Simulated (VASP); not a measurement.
Set up this calculation in VASP 6.6.1, as the native input.

```
Task                   : single point
Functional             : PBEsol
Potentials or basis    : VASP PAW PBE potentials, release 64 (Sr_sv, Hf_pv, O)
Cutoff                 : 520 eV
k mesh                 : 6 × 6 × 6
Occupations            : gaussian, width 0.02 eV
Spin                   : no spin polarisation
Dipole correction      : no
Further INCAR settings : ALGO = Normal; EDIFF = 1e-06; NBANDS = 27
```

The structure of SrHfO3 lies in POSCAR:

```
SrHfO3
1.0
    4.1057879962      0.0000000000      0.0000000000
    0.0000000000      4.1057879962      0.0000000000
    0.0000000000      0.0000000000      4.1057879962
Sr Hf O
1 1 3
Direct
    0.0000000000      0.0000000000      0.0000000000
    0.5000000000      0.5000000000      0.5000000000
    0.5000000000      0.5000000000      0.0000000000
    0.5000000000      0.0000000000      0.5000000000
    0.0000000000      0.5000000000      0.5000000000
```

The cell comes from a database or a generator and needn't be the stable form of this composition.

These files were run (other wordings do the same):

INCAR

```
ALGO = Normal
EDIFF = 1E-6
ENCUT = 520
GGA = PS
ISIF = 2
ISMEAR = 0
LASPH = True
LCHARG = False
LREAL = False
LWAVE = False
NBANDS = 27
NELM = 100
PREC = Accurate
SIGMA = 0.02
```

KPOINTS

```
k-points
0
Gamma
  6 6 6
```

Potentials or basis: VASP PAW PBE potentials, release 64 (Sr_sv, Hf_pv, O).

Launch:

```sh
$ cat potpaw_PBE.64/Sr_sv/POTCAR potpaw_PBE.64/Hf_pv/POTCAR potpaw_PBE.64/O/POTCAR > POTCAR
$ mpirun -np 1 vasp_std > vasp.out
```

Results of the run:

```json
{"Pressure": "-1.3 GPa", "Band gap on the k mesh": "3.67 eV, indirect (least direct gap 3.97 eV)"}
```

Caveat: the PAW data sets were made with another functional, which shifts forces and pressure a little; spin-orbit coupling is left out, which moves the levels of the heavy elements.

Wall time 20 s on 1 thread of AMD EPYC 9R45 96-Core Processor (Zen 5), on a shared host, peak memory 0.17 GiB.
